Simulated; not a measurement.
## CaF polymorphs, one row open

All numbers below come from DFT PBE, scalar-relativistic, plane waves, PAW. All cells share a 420 eV cutoff and Γ-centred k meshes spaced at most about 0.3 Å⁻¹ (about 0.25 or finer for metals, 2π included). No spin polarisation.

All energies are static (0 K, no zero-point motion). Rows are sorted by volume; energies count from the lowest form computed. Coordination counts F atoms around Ca (those within 1.25 times the shortest such distance or 1.15 times the sum of covalent radii). The table shows 5 of 10 forms computed.

| row | form | source | atoms | coordination | V (Å³/atom) | gap on mesh (eV) | ΔE (meV/atom) |
| --- | --- | --- | --- | --- | --- | --- | --- |
| 1 | rock salt type, Fm-3m | invented | 2 | Ca 6 | 18.7 | 0 | ? |
| 2 | R-3m | invented | 4 | Ca 4 | 21.4 | 0 | 88 |
| 3 | litharge type, P4/nmm | invented | 4 | Ca 4 | 22.1 | 0 | 0 |
| 4 | zinc blende type, F-43m | invented | 2 | Ca 4 | 22.1 | 0 | 319 |
| 5 | P4/mmm | invented | 2 | Ca 2 | 34.6 | 0 | 440 |

The cell of row 1:

```cif
data_structure
_symmetry_space_group_name_H-M 'P 1'
_symmetry_Int_Tables_number 1
_cell_length_a 3.7570
_cell_length_b 3.7570
_cell_length_c 3.7570
_cell_angle_alpha 60.000
_cell_angle_beta 60.000
_cell_angle_gamma 60.000
_cell_volume 37.50
loop_
_atom_site_label
_atom_site_type_symbol
_atom_site_fract_x
_atom_site_fract_y
_atom_site_fract_z
_atom_site_occupancy
Ca1 Ca 0.00000 0.00000 0.00000 1
F1 F 0.50000 0.50000 0.50000 1
```

Problem. How far above the lowest form does the open row lie?

Solution. 0.60 eV/atom, which puts it above row 5, the highest in the table. Counting F atoms around Ca, row 1 has Ca 6 and the lowest form (row 3) has Ca 4.

An observed structure of this formula, if there is one, may be missing.

In F-43m, P4/mmm, Fm-3m an odd number of electrons in the primitive cell allows no gap without spin; a larger cell or a magnetic state could open one. A magnetic state wasn't ruled out in cells without spin, among them P4/nmm, R-3m, F-43m, P4/mmm, Fm-3m. Cells relaxed within their symmetry can be saddle points. Some structure types and database cells were kept out of the candidates from the start, so a known form may be missing.

The rock salt type is the densest form listed and also the least stable, at 0.60 eV/atom, so neither close packing nor a high Ca–F coordination pays off here. Coordination number alone doesn't set the order either: the three forms with Ca 4 span 319 meV/atom, and the litharge and zinc blende types differ by that much at the same volume.

The likely reason is the electron left over once fluorine has filled its 2p shell. In monovalent calcium it must occupy Ca 4s/3d states, which fluoride ions surrounding the cation on all sides push up in energy. A layered arrangement can instead leave calcium layers facing each other, where this electron can enter Ca–Ca bonding states; this probably favours the litharge type. Its zero gap isn't forced by an odd electron count, which suggests genuine band overlap within the nonmagnetic solution.

The ranking doesn't show that any form would survive disproportionation into Ca metal and CaF₂, the usual fate expected of a bulk calcium subfluoride.
